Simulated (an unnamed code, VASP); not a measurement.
# InAs: VASP beside the unnamed code

The input INCAR:

```
ALGO     = Normal         # electronic algorithm
EDIFF    = 1E-7           # SCF threshold, eV
ENCUT    = 520            # plane-wave cutoff, eV
GGA      = PE             # functional
ISIF     = 2              # what is computed and relaxed
ISMEAR   = -1             # smearing method
LASPH    = T              # aspherical terms in the spheres
LCHARG   = T              # write CHGCAR
LELF     = T              # ELF
LREAL    = F              # projectors in reciprocal space
LVHAR    = T            
LWAVE    = F              # write WAVECAR
NBANDS   = 16             # bands
NELM     = 80             # most SCF steps
PREC     = Accurate       # precision mode
SIGMA    = 0.05           # smearing width, eV
```

File KPOINTS:

```
k-points
0
Gamma
  7 7 9
```

POSCAR

```
InAs
1.0
    4.7312200000      0.0000000000      0.0000000000
   -2.3656100000      4.0973600000      0.0000000000
    0.0000000000      0.0000000000      2.9108900000
In As
1 1
Direct
   -0.0054930000     -0.0124610000     -0.0164590000
    0.6730470000      0.3362680000      0.0108540000
```

Contents of input.yaml:

```yaml
crystal:
  lattice:
    - [4.73122, 0.0, 0.0]
    - [-2.36561, 4.09736, 0.0]
    - [0.0, 0.0, 2.91089]
  atoms:
    - { symbol: In, position: [-0.005493, -0.012461, -0.016459] }
    - { symbol: As, position: [0.673047, 0.336268, 0.010854] }
hamiltonian:
  xc: pbe
  pseudopotentials: { kind: paw, paw: { folder: soft_1 } }
kpoints:
  mp_grid: { grid: [7, 7, 9] }
scf:
  occupations: { method: fermi_dirac, width: 0.05 }
output:
  forces: true
  stress: true
  eigenvalues: true
```

Change from the starting cell: atoms moved at random, drawn with an rms of 0.05 Å.

Alike in both runs: task single point; functional PBE; k mesh 7 × 7 × 9; occupations fermi-dirac, width 0.05 eV; no spin polarisation.

|  | VASP | unnamed code |
| --- | --- | --- |
| version | VASP 6.6.1 | unnamed code |
| potentials or method | VASP PAW PBE potentials, release 64 (In_d, As) | unnamed-code PAW soft_1 |
| plane-wave cutoff (eV) | 520 | 420 |
| valence electrons in the cell | 18 | 28 |

|  | VASP | unnamed code | unnamed code less VASP |
| --- | --- | --- | --- |
| gap on the k mesh at the Fermi level (eV) | none | none | - |
| pressure (GPa) | 2.1 | 2.1 | -0.02 |
| largest component of the traceless stress (GPa) | 1.69 | 1.70 | +0.007 |
| rms of the force components (eV/Å) | 0.232 | 0.232 | -0.0007 |

Atom by atom the forces differ by 0.001 eV/Å (rms over components). A gap of «none» marks a metal or a gap that the smearing closes. With one functional, cell and mesh, what is left measures potentials, basis and numerics. The two sets of potentials don't hold the same shells in valence.

How long it took:

|  | VASP | unnamed code |
| --- | --- | --- |
| wall time | not given | 13 s |
| run on | 1 core | 2 threads |
| processor | AMD EPYC 9R45 (Zen 5) | Arm Neoverse V1 |
| launch command | `mpirun -np 1 vasp_std > vasp.out` | `dft run input.yaml --threads 2 --pin off --max-ram 5632MiB --backend cpu --events-out ev --progress --plain --runs-dir out` |

Each run was timed once on a host shared with other jobs, which can slow it. A time includes anything else that the run computed. The unnamed code was a development build.
